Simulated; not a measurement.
# Cd: a trial structure relaxed, part 2 of 3

Aim: relax a trial structure of Cd and see where it ends.

DFT PBE, scalar-relativistic, plane waves, PAW.

**4. Another rough relaxation**

The end of the coarse run is the new start.

Contents of input.yaml:

```yaml
crystal:
  lattice:
    - [2.7555347602, 0.0, 0.0]
    - [0.0, 3.5026680284, 0.0]
    - [0.0, 0.0, 23.8]
  atoms:
    - { symbol: Cd, position: [0.0, 0.0, 0.2941176471] }
  periodic: [true, true, false]
basis:
  ecutwfc: 420
kpoints:
  mp_grid: { grid: [6, 6, 1] }
hamiltonian:
  xc: pbe
scf:
  occupations: { method: gaussian, width: 0.1 }
  lower_state_search: "off"
output:
  forces: true
  stress: true
  eigenvalues: true
relax:
  adjacent_minimum: "off"
  f_tol: 0.04
  max_steps: 70
  cell: { stress_2d_tol: 0.16 }
```

Launch:

```sh
$ dft run input.yaml --threads 1 --pin off --max-ram 2048MiB --backend cpu --events-out ev --progress --plain --runs-dir out
```

The program printed:

```text
Warning: RAYON_NUM_THREADS=1 ignored (pool sized by the plan → 1); use --threads N
Engine: dft, aarch64-unknown-linux-gnu
Pseudopotentials: kind: paw
Pseudopotential: Cd, paw, valence charge 20, recommended cutoff 420 eV (normal), Cd.paw
Functional definition: PBE
  parameter kappa = 0.804
  parameter beta = 0.06672455060314922
  exchange = pbe_x(kappa = kappa, mu = beta*pi^2/3)
  correlation = pbe_c(beta = beta)
Crystal: 1 atoms, lattice volume = 229.711 Å³
Basis set: ecut = 420 eV, 4525 PW (Γ), exchange–correlation on 40×48×320 points (8 copies of the dense FFT grid, shifted against one another)
Bands: 14, of which v1, the nominal top of the filled ones, is band 10 counted from 1 (9 counted from 0)
Symmetry: 8 space group operations
Space group: Pmmm (ITA 47), of the structure as read, at distance tolerance 6.1e-5 Å
k-points: 16 of 36
Non-local potential: Cd, projectors of the file, l = 0: 3, l = 1: 2, l = 2: 2, l = 3: 1
PAW form: soft (Blöchl's): semilocal exchange-correlation on the pseudo side does not see the compensation charge
PAW one-centre angular grid: Cd, 590 points (default); XC on 64 Gauss nodes
Initial density: superposition of atomic densities (neutral atoms: chi_scale 0, normalization atom), corrected by the library's trained network
Initial wavefunctions: pseudopotential atomic-orbital guess
Functional: x = pbe(κ = 0.804, μ = 0.2195149727645171), c = pbe(β = 0.06672455060314922)
SCF iter   1: F=—  HF=-8253.950243 eV  |F-HF|=—  |Δ(HF+E_count)|=         —  Δρ=1.03e-3  dr2=4.07e-3  ethr=1.77e-3  ⟨swp⟩=9.5  Hψ=1622  notcnv=0
preconditioner: auto → LDOS  [insulator: Δε(μ)=0.280 eV  Ē_g=11.921 eV  σ=0.100 eV  W_gap=0.59  n_scr=18 (ndim 8)  ℏωp=8.5 eV  f_vac=0.810  D(μ)=0.87/eV (n_scr^D=6)  ε∞_Penn≈1.5  β→1.0]
SCF iter   2: F=—  HF=-8253.950830 eV  |F-HF|=—  |Δ(HF+E_count)|=   5.87e-4  Δρ=3.56e-4  dr2=4.47e-4  ethr=2.03e-5  ⟨swp⟩=2.9  Hψ=598  notcnv=0  defer=1
SCF iter   3: F=—  HF=-8253.951135 eV  |F-HF|=—  |Δ(HF+E_count)|=   3.05e-4  Δρ=1.04e-4  dr2=3.23e-5  ethr=2.23e-6  ⟨swp⟩=2.7  Hψ=376  notcnv=0  defer=1
SCF iter   4: F=—  HF=-8253.951146 eV  |F-HF|=—  |Δ(HF+E_count)|=   1.14e-5  Δρ=1.03e-4  dr2=1.84e-5  ethr=1.62e-7  ⟨swp⟩=3.5  Hψ=468  notcnv=0  defer=1
SCF iter   5: F=—  HF=-8253.951140 eV  |F-HF|=—  |Δ(HF+E_count)|=   6.28e-6  Δρ=2.26e-5  dr2=6.47e-7  ethr=9.18e-8  ⟨swp⟩=2.4  Hψ=366  notcnv=0  defer=1
SCF iter   6: F=-8253.951141 eV  HF=-8253.951141 eV  |F-HF|=5.77e-8  |Δ(HF+E_count)|=   9.66e-7  Δρ=3.48e-6  dr2=1.33e-8  ethr=5.00e-10  ⟨swp⟩=11.6  Hψ=1306  notcnv=0
SCF 1 converged in 6 iterations: F = -8253.951141 eV  dr2 = 1.33e-8
relax step   1: F+E_penalty+E_count = -8253.95114119 eV  Δ(F+E_penalty+E_count) = +0.000e0 eV  max|allowed force component| = 0.000e0 eV/Å  Δτ_max = 0.0000 Å  P = -0.539 N/m  Ω = 229.711 Å³  fix = [c, alpha, beta]  reactions: c +0.000 N/m  (6 SCF iters, dr2 threshold 1.00e-7 eV, accepted)
Crystal: 1 atoms, lattice volume = 226.225 Å³
Basis set: ecut = 420 eV, 4449 PW (Γ), exchange–correlation on 40×48×320 points (8 copies of the dense FFT grid, shifted against one another)
Initial density: handed on by an earlier stage of this run
Initial wavefunctions: those handed on with the density
iter 1 solved again at ethr=3.96e-7 eV; its pass at ethr=3.10e-3 eV (dr2=7.92e-5 eV) is discarded
SCF iter   1: F=—  HF=-8253.958061 eV  |F-HF|=—  |Δ(HF+E_count)|=         —  Δρ=1.49e-4  dr2=7.53e-5  ethr=3.96e-7  ⟨swp⟩=3.7  Hψ=1719  notcnv=0
preconditioner: auto → LDOS  [insulator: Δε(μ)=0.306 eV  Ē_g=11.903 eV  σ=0.100 eV  W_gap=0.61  n_scr=14 (ndim 8)  ℏωp=8.6 eV  f_vac=0.812  D(μ)=0.90/eV (n_scr^D=6)  ε∞_Penn≈1.5  β→1.0]
SCF iter   2: F=—  HF=-8253.958068 eV  |F-HF|=—  |Δ(HF+E_count)|=   7.19e-6  Δρ=1.76e-4  dr2=5.42e-5  ethr=3.76e-7  ⟨swp⟩=2.4  Hψ=376  notcnv=0
SCF iter   3: F=—  HF=-8253.958055 eV  |F-HF|=—  |Δ(HF+E_count)|=   1.32e-5  Δρ=5.74e-5  dr2=8.17e-6  ethr=2.71e-7  ⟨swp⟩=2.2  Hψ=399  notcnv=0
SCF iter   4: F=—  HF=-8253.958054 eV  |F-HF|=—  |Δ(HF+E_count)|=   8.45e-7  Δρ=1.10e-5  dr2=5.56e-7  ethr=4.08e-8  ⟨swp⟩=2.6  Hψ=356  notcnv=0
SCF iter   5: F=-8253.958054 eV  HF=-8253.958054 eV  |F-HF|=9.95e-9  |Δ(HF+E_count)|=   1.06e-7  Δρ=1.68e-6  dr2=9.72e-9  ethr=5.00e-10  ⟨swp⟩=7.1  Hψ=1381  notcnv=0
SCF 2 converged in 5 iterations: F = -8253.958054 eV  dr2 = 9.72e-9
relax step   2: F+E_penalty+E_count = -8253.95805407 eV  Δ(F+E_penalty+E_count) = -6.913e-3 eV  max|allowed force component| = 0.000e0 eV/Å  Δτ_max = 0.0000 Å  P = -0.448 N/m  Ω = 226.225 Å³  energy of the carried Pulay correction = +1.371e-4 eV  fix = [c, alpha, beta]  reactions: c +0.000 N/m  (5 SCF iters, dr2 threshold 1.00e-7 eV, accepted)
Crystal: 1 atoms, lattice volume = 214.105 Å³
Basis set: ecut = 420 eV, 4213 PW (Γ), exchange–correlation on 40×48×320 points (8 copies of the dense FFT grid, shifted against one another)
iter 1 solved again at ethr=4.57e-6 eV; its pass at ethr=3.10e-3 eV (dr2=9.15e-4 eV) is discarded
SCF iter   1: F=—  HF=-8253.972722 eV  |F-HF|=—  |Δ(HF+E_count)|=         —  Δρ=5.93e-4  dr2=1.18e-3  ethr=4.57e-6  ⟨swp⟩=3.6  Hψ=1815  notcnv=0
preconditioner: auto → LDOS  [insulator: Δε(μ)=0.355 eV  Ē_g=11.994 eV  σ=0.100 eV  W_gap=0.60  n_scr=12 (ndim 8)  ℏωp=8.8 eV  f_vac=0.812  D(μ)=0.88/eV (n_scr^D=6)  ε∞_Penn≈1.5  β→1.0]
SCF iter   2: F=—  HF=-8253.972639 eV  |F-HF|=—  |Δ(HF+E_count)|=   8.29e-5  Δρ=6.78e-4  dr2=7.74e-4  ethr=4.57e-6  ⟨swp⟩=2.1  Hψ=403  notcnv=0
SCF iter   3: F=—  HF=-8253.972464 eV  |F-HF|=—  |Δ(HF+E_count)|=   1.75e-4  Δρ=2.53e-4  dr2=1.37e-4  ethr=3.87e-6  ⟨swp⟩=2.6  Hψ=416  notcnv=0
SCF iter   4: F=—  HF=-8253.972440 eV  |F-HF|=—  |Δ(HF+E_count)|=   2.46e-5  Δρ=5.44e-5  dr2=1.15e-5  ethr=6.86e-7  ⟨swp⟩=2.8  Hψ=356  notcnv=0
SCF iter   5: F=—  HF=-8253.972439 eV  |F-HF|=—  |Δ(HF+E_count)|=   3.11e-7  Δρ=1.23e-5  dr2=4.07e-7  ethr=5.75e-8  ⟨swp⟩=2.6  Hψ=345  notcnv=0
SCF iter   6: F=-8253.972440 eV  HF=-8253.972440 eV  |F-HF|=7.98e-9  |Δ(HF+E_count)|=   9.04e-8  Δρ=9.75e-7  dr2=2.81e-9  ethr=5.00e-10  ⟨swp⟩=10.3  Hψ=1360  notcnv=0
SCF 3 converged in 6 iterations: F = -8253.972440 eV  dr2 = 2.81e-9
relax step   3: F+E_penalty+E_count = -8253.97243954 eV  Δ(F+E_penalty+E_count) = -1.439e-2 eV  max|allowed force component| = 0.000e0 eV/Å  Δτ_max = 0.0000 Å  P = -0.030 N/m  Ω = 214.105 Å³  energy of the carried Pulay correction = +6.423e-4 eV  fix = [c, alpha, beta]  reactions: c +0.000 N/m  (6 SCF iters, dr2 threshold 1.00e-7 eV, accepted)
Initial wavefunctions: pseudopotential atomic-orbital guess (no wavefunctions were taken with the density)
iter 1 solved again at ethr=5.28e-7 eV; its pass at ethr=3.10e-3 eV (dr2=1.06e-4 eV) is discarded
SCF iter   1: F=—  HF=-8253.971826 eV  |F-HF|=—  |Δ(HF+E_count)|=         —  Δρ=6.89e-5  dr2=1.66e-6  ethr=5.28e-7  ⟨swp⟩=4.9  Hψ=2346  notcnv=0
preconditioner: auto → LDOS  [insulator: Δε(μ)=0.345 eV  Ē_g=11.997 eV  σ=0.100 eV  W_gap=0.61  n_scr=12 (ndim 8)  ℏωp=8.8 eV  f_vac=0.812  D(μ)=0.91/eV (n_scr^D=6)  ε∞_Penn≈1.5  β→1.0]
SCF iter   2: F=—  HF=-8253.971823 eV  |F-HF|=—  |Δ(HF+E_count)|=   2.36e-6  Δρ=3.64e-5  dr2=1.77e-6  ethr=8.30e-9  ⟨swp⟩=2.8  Hψ=433  notcnv=0
SCF iter   3: F=—  HF=-8253.971823 eV  |F-HF|=—  |Δ(HF+E_count)|=   6.00e-7  Δρ=1.44e-5  dr2=3.03e-7  ethr=8.30e-9  ⟨swp⟩=2.2  Hψ=416  notcnv=0
SCF iter   4: F=—  HF=-8253.971823 eV  |F-HF|=—  |Δ(HF+E_count)|=   6.80e-8  Δρ=3.33e-6  dr2=1.51e-8  ethr=1.52e-9  ⟨swp⟩=3.2  Hψ=446  notcnv=0
SCF iter   5: F=—  HF=-8253.971823 eV  |F-HF|=—  |Δ(HF+E_count)|=   1.93e-9  Δρ=2.69e-7  dr2=1.39e-10  ethr=7.54e-11  ⟨swp⟩=2.2  Hψ=404  notcnv=0
SCF iter   6: F=-8253.971823 eV  HF=-8253.971823 eV  |F-HF|=2.36e-11  |Δ(HF+E_count)|=  4.40e-10  Δρ=1.04e-7  dr2=1.97e-11  ethr=1.00e-12  ⟨swp⟩=9.8  Hψ=1223  notcnv=0
SCF 4 converged in 6 iterations: F = -8253.971823 eV  dr2 = 1.97e-11
relax step   4: F+E_penalty+E_count = -8253.97182279 eV  Δ(F+E_penalty+E_count) = +6.167e-4 eV  max|allowed force component| = 0.000e0 eV/Å  Δτ_max = 0.0000 Å  P = -0.032 N/m  Ω = 214.105 Å³  fix = [c, alpha, beta]  reactions: c +0.000 N/m  stress off target by 9.19e-2 N/m on what of the cell is left free  SCF on the basis re-selected at this cell (its energy is not comparable with the rows above)  (6 SCF iters)
basis re-selected at this cell: Δ(F+E_penalty+E_count) = +6.167e-4 eV, ΔP = -0.002 N/m vs the last step (what re-selecting the basis moved, of the pressure what is left beyond the Pulay correction that the steps carried, after the strain that the cell walked since its last selection, with what the two solves' SCF thresholds leave and, on support functions, any second-order correction that the steps lacked; it is no measure of the basis error at this ecutwfc). This SCF's stress stands 9.19e-2 N/m from its target on what of the cell is left free (relax.cell.stress_2d_tol is 1.60e-1 N/m) and its largest allowed force component is 0.00e0 eV/Å (relax.f_tol is 4.00e-2 eV/Å): within both
SCF converged after 6 iterations
Free energy (F): -8253.971823 eV
Harris-Foulkes:  -8253.971823 eV  (|F-HF|=2.36e-11)
Internal energy: -8253.967269 eV  (E = F + TS)
E sigma→0 (E₀):  -8253.969546 eV
Entropy (-TS):   -0.004554 eV (-4.554 meV/atom)
Fermi energy:    -3.325538 eV
--- Per-component energies (eV) ---
  E_band       = -750.788716
  E_kinetic    = 504.665483
  E_local      = -25023.419630  (includes V_loc(G=0)·N_el)
  E_nonlocal   = 31.706298
  E_hartree    = 12247.959718
  E_xc         = -176.227654
  E_vxc        = -220.838020  (∫ρ·V_xc dr)
  E_paw        = -4082.213163  (= ΣΔE_a)
  E_vpaw       = -538.821822  (= ΣTr[D̂ρ^β])
  E_aug_tail   = 0.000013  (compensation charges beyond the density's cutoff)
  E_ewald      = 8243.561665
  E_smearing   = -0.004554  (= −TS)
  E_closure    = 0.000000  (closes the sum)
  Σ components = -8253.971823   (vs F -8253.971823, Δ=0.00e0)
--- Forces (eV/Å), atoms counted from 1 ---
  atom   1  Cd     0.00000000     0.00000000     0.00000000
  max |Σ_I F_I| component: 0.00e0 eV/Å
--- 2D stress c σ (N/m, compression-positive) ---
        0.027906       0.000000       0.000000
        0.000000      -0.091937       0.000000
        0.000000       0.000000       0.000000
  P = ½ c Tr σ = -0.0320 N/m
--- Band table (eV; the first three rows and the last of 16) ---
  k-point 0: bands = ["-106.2950", "-67.3812", "-67.3150", "-67.2819", "-13.2566", "-12.4714", "-12.0369", "-11.6960", "-11.5565", "-9.0599", "-3.6692", "-0.5204 (-0.5266°)", "0.0060", "0.6898"]
  k-point 1: bands = ["-106.2949", "-67.3810", "-67.3174", "-67.2818", "-13.2396", "-12.3396", "-12.1132", "-11.6922", "-11.5922", "-8.6758", "-3.2399", "-0.1409 (-0.1468°)", "0.3942", "1.0721"]
  k-point 2: bands = ["-106.2947", "-67.3807", "-67.3221", "-67.2815", "-13.2076", "-12.2583", "-12.0946", "-11.6847", "-11.6628", "-7.4499", "-2.0720", "-1.9291", "1.0017", "1.5258"]
  k-point 15: bands = ["-106.2872", "-67.3821", "-67.3721", "-67.3158", "-12.7506", "-12.5848", "-12.1471", "-11.8948", "-11.1821", "-1.4349", "-0.0132", "0.3029", "3.5031", "3.6530"]
  ° read free of the cell's end (the report's vacuum.weakly_bound_levels)
--- Relaxed structure (3 steps of the walk, 3 accepted, 1 SCFs on fresh bases) ---
  F+E_penalty+E_count = -8253.97182279 eV   max|allowed force component| = 0.000e0 eV/Å   (the final SCF, on the basis selected at the relaxed cell)
  cell:  # Å, volume = 214.1046 Å³
    - [2.738262505243398, 0.0, 0.0]
    - [0.0, 3.2852922406280722, 0.0]
    - [0.0, 0.0, 23.8]
  atoms:
    - { symbol: Cd, position: [0.0, 0.0, 0.2941176471] }
```

It took 9.7 s on 1 thread of Arm Neoverse V2, shared host; peak memory 0.39 GiB.

The steps of the relaxation:

```csv
step,energy from step 1 (eV/cell),largest force component (eV/Å),area (Å²)
1,0.0000,0.0000,9.652
2,-0.0069,0.0000,9.505
3,-0.0213,0.0000,8.996
4,-0.0207,0.0000,8.996
```

Step 1 is the start. The plane-wave basis is chosen anew at step 4, where the geometry repeats and the energy can jump.

```csv
,before,after
a (Å),2.756,2.738
b (Å),3.503,3.285
γ (°),90.0,90.0
area (Å²/atom),9.65,9.00
thickness between outermost nuclei (Å),0.00,0.00
shortest distance (Å),2.756,2.738
layer group,pmmm (No. 37),pmmm (No. 37)
```

[end of part 2 of 3]
